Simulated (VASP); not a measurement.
**SnS: single point with HSE06**

SnS:

```
Sn S
1.0
     0.00000    2.90357    2.90357
     2.90357    0.00000    2.90357
     2.90357    2.90357    0.00000
Sn S
1 1
Direct
  0.00000 0.00000 0.00000
  0.50000 0.50000 0.50000
```

The cell was built by a generator and needn't be a form met in nature.

| Property | Result |
| --- | --- |
| Program | VASP 6.6.1 |
| Task | single point |
| Functional | HSE06 |
| Potentials or basis | VASP PAW PBE potentials, release 64 (Sn_d, S) |
| Cutoff | 520 eV |
| k mesh | 4 × 4 × 4 |
| Occupations | gaussian, width 0.01 eV |
| Spin | no spin polarisation |

```
Pressure               : -1.9 GPa
Band gap on the k mesh : 0.51 eV, direct
```

Levels at points of the mesh, in eV from the valence-band top:
```
           k point  band 6  band 7  band 8  band 9  band 10  band 11  band 12  band 13  band 14  band 15
(0.00, 0.00, 0.00)  -15.97   -5.48   -3.33   -3.33    -3.33     5.32     5.32     5.32     6.31     6.31
(0.50, 0.00, 0.00)  -14.79   -9.46   -3.12   -3.12     0.00     0.51     1.61     1.61     8.76    10.74
(0.50, 0.50, 0.00)  -14.42   -6.90   -6.63   -4.84    -4.84     3.17     6.01     6.01     6.06    10.94
```

It took 7.3 min on 1 thread of Intel(R) Xeon(R) Platinum 8488C (Sapphire Rapids), with other jobs on the host, peak memory 0.28 GiB.

Caveat: the k mesh is coarse (spacing up to 0.47 Å⁻¹), so the values aren't converged, least of all with exact exchange; the PAW data sets were made with another functional, which shifts forces and pressure a little; spin-orbit coupling is left out, which moves the levels of the heavy elements. A k mesh can miss the band edges.
